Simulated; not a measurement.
# Polymorphs of Ti3WN4

Computed with DFT PBE, scalar-relativistic, plane waves, PAW. All cells share a 420 eV cutoff and Γ-centred k meshes spaced at most about 0.3 Å⁻¹ (about 0.25 or finer for metals, 2π included). Spin is collinear in cells that carry moments; the others ran without spin or lost their moments.

Formation energies are uncorrected and refer to the elements' standard structures at the same level (N₂ as a molecule).

All energies are static (0 K, no zero-point motion). Larger cells and other orderings weren't all tried, so the list isn't exhaustive. The k mesh leaves some 4 meV/atom of noise in the energy of each metallic cell. These runs have no spin–orbit coupling, which can matter for W. Another magnetic order may lie lower.

Invented guesses were relaxed alike, and ends that match in structure, energy and magnetic state were merged. ΔE counts from the first row. Coordination counts N atoms around Ti and W (those within 1.25 times the shortest such distance or 1.15 times the sum of covalent radii). The ends were matched against large subsets of the Crystallography Open Database and the Materials Project, so a missing match doesn't prove that a structure is unreported.

| # | reached from | type and space group | atoms | Å³/atom | coordination | ΔE (meV/atom) | gap on mesh (eV) | moments | in databases |
| --- | --- | --- | --- | --- | --- | --- | --- | --- | --- |
| 1 | Ti and W ordered on rock salt sites | I4/mmm (No. 139) | 8 | 9.7 | Ti 6, W 6 | 0 | 0.00 | none | no match |
| 2 | Ti and W ordered on rock salt sites | Pm-3m (No. 221) | 8 | 9.7 | Ti 6, W 6 | 5 | 0.00 | none | no match |
| 3 | Ti and W ordered on rock salt sites | P4/mmm (No. 123) | 8 | 9.7 | Ti 6, W 6 | 24 | 0.00 | none | no match |
| 4 | Ti and W ordered on tungsten carbide sites | P-6m2 (No. 187) | 8 | 9.9 | Ti 6, W 6 | 76 | 0.00 | none | no match |
| 5 | Ti and W ordered on tungsten carbide sites | P-6m2 (No. 187) | 8 | 9.9 | Ti 6, W 6 | 82 | 0.00 | parallel, 0.2 μB | no match |

The first two are tied within the noise. The first: Space group I4/mmm (No. 139), tetragonal, a = 4.271 Å, c = 8.525 Å. Around Ti on a site of symmetry -4m2 lie 6 N at 2.13–2.14 Å, 4 W at 3.02 Å and 8 Ti at 3.02 Å; around Ti on a site of symmetry 4/mmm lie 6 N at 2.10–2.14 Å, 8 Ti at 3.02 Å and 4 W at 3.02 Å; W is surrounded by 6 N at 2.14–2.16 Å and 12 Ti at 3.02 Å; N on a site of symmetry mmm is surrounded by 4 Ti at 2.13–2.14 Å and 2 W at 2.14 Å; N on a site of symmetry 4mm is surrounded by 5 Ti at 2.10–2.14 Å and 1 W at 2.16 Å. Its energy over the elements is −1.27 eV/atom. A negative formation energy is needed for stability but isn't enough: competing phases decide. An observed structure of this formula, if there is one, may be missing.

```cif
data_structure
_symmetry_space_group_name_H-M 'I4/mmm'
_symmetry_Int_Tables_number 139
_cell_length_a 4.2714
_cell_length_b 4.2714
_cell_length_c 8.5248
_cell_angle_alpha 90.000
_cell_angle_beta 90.000
_cell_angle_gamma 90.000
_cell_volume 155.53
loop_
_atom_site_label
_atom_site_type_symbol
_atom_site_symmetry_multiplicity
_atom_site_Wyckoff_symbol
_atom_site_fract_x
_atom_site_fract_y
_atom_site_fract_z
_atom_site_occupancy
Ti1 Ti 4 d 0.00000 0.50000 0.25000 1
Ti2 Ti 2 a 0.00000 0.00000 0.00000 1
W1 W 2 b 0.50000 0.50000 0.00000 1
N1 N 4 c 0.00000 0.50000 0.00000 1
N2 N 4 e 0.00000 0.00000 0.24680 1
```

The second: Space group Pm-3m (No. 221), cubic, a = 4.269 Å. Around Ti lie 6 N at 2.13 Å, 4 W at 3.02 Å and 8 Ti at 3.02 Å; around W lie 6 N at 2.13 Å and 12 Ti at 3.02 Å; N on a site of symmetry 4/mmm is surrounded by 2 W at 2.13 Å and 4 Ti at 2.13 Å; N on a site of symmetry m-3m has 6 Ti at 2.13 Å. Counting N atoms around Ti and W, the first and the second both have Ti 6, W 6. Cells relaxed within their symmetry can be saddle points.
